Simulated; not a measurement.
Theory: DFT PBE, scalar-relativistic, plane waves, PAW. All cells share a 420 eV cutoff and Γ-centred k meshes spaced at most about 0.3 Å⁻¹ (about 0.25 or finer for metals, 2π included). No spin polarisation.

Each guess is relaxed in cell and atoms at zero pressure, on a coarse mesh first where it starts far from rest and then on a converged one. The steps can't lower the symmetry of the start, but it can rise. Energies are static (0 K, no zero-point motion).

Two unrelaxed guesses for SiSn4:

A.

```xyz
10
Lattice="3.2838 0.0000 0.0000 -1.6419 2.8438 0.0000 0.0000 0.0000 27.3025" Properties=species:S:1:pos:R:3 pbc="T T T"
Si    1.6419    0.9479    9.5559
Si    0.0000    1.8959   17.7467
Sn    1.6419    0.9479    4.0954
Sn    1.6419    0.9479   15.0164
Sn    1.6419    0.9479   20.4769
Sn    1.6419    0.9479   25.9374
Sn    0.0000    1.8959    1.3651
Sn    0.0000    1.8959    6.8256
Sn    0.0000    1.8959   12.2861
Sn    0.0000    1.8959   23.2072
```

B.

```xyz
5
Lattice="3.8494 -4.6164 0.0000 3.8494 4.6164 0.0000 0.0000 0.0000 3.5077" Properties=species:S:1:pos:R:3 pbc="T T T"
Si    3.8494    0.0000    1.7539
Sn    3.8494   -2.1488    1.7539
Sn    2.1831    0.0000    0.0000
Sn    5.5158    0.0000    0.0000
Sn    3.8494    2.1488    1.7539
```

Task: Which guess leads to the lower structure, and by how much?

Result: B ends lower, by 36 meV/atom. A: P-3m1 at 25.5 Å³/atom → P-3m1 at 25.5 Å³/atom; B: Cmmm at 24.9 Å³/atom → Cmmm at 27.1 Å³/atom. Counting Sn atoms around Si (those within 1.25 times the shortest such distance or 1.15 times the sum of covalent radii; the shortest distance is added where it is long for a bond), the end of A has Si 6 from 3.0 Å and the end of B has Si 6. End of A. Conventional cell: a = 3.321 Å, c = 26.732 Å. Around Si lie 6 Sn at 3.02–3.04 Å and 6 Si at 3.32 Å; Sn on its first site is surrounded by 12 Sn at 3.32–3.50 Å; around Sn on its second site lie 3 Si at 3.02 Å, 6 Sn at 3.32 Å and 3 Sn at 3.56 Å; 2 more sites not described. End of B. Conventional cell: a = 7.841 Å, b = 8.929 Å, c = 3.869 Å. Si is surrounded by 6 Sn at 2.76–2.78 Å; around Sn on a site of symmetry m2m lie 1 Si at 2.76 Å and 4 Sn at 3.21 Å; around Sn on a site of symmetry 2mm lie 2 Si at 2.78 Å and 4 Sn at 3.21 Å.

Cells without such a test can be saddle points. Shaken at random and relaxed again, the end of B falls into a cell with space group P2/m (No. 10), 27 meV/atom lower, so it is a saddle point or a shallow minimum. Neither end is the lowest form computed: that has space group I4/mmm (No. 139) and lies 31 meV/atom below the better end. Even the lowest of the cells shown lies +0.21 eV/atom against the elements. Some structure types and database cells were kept out of the candidates from the start, so a known form may be missing.
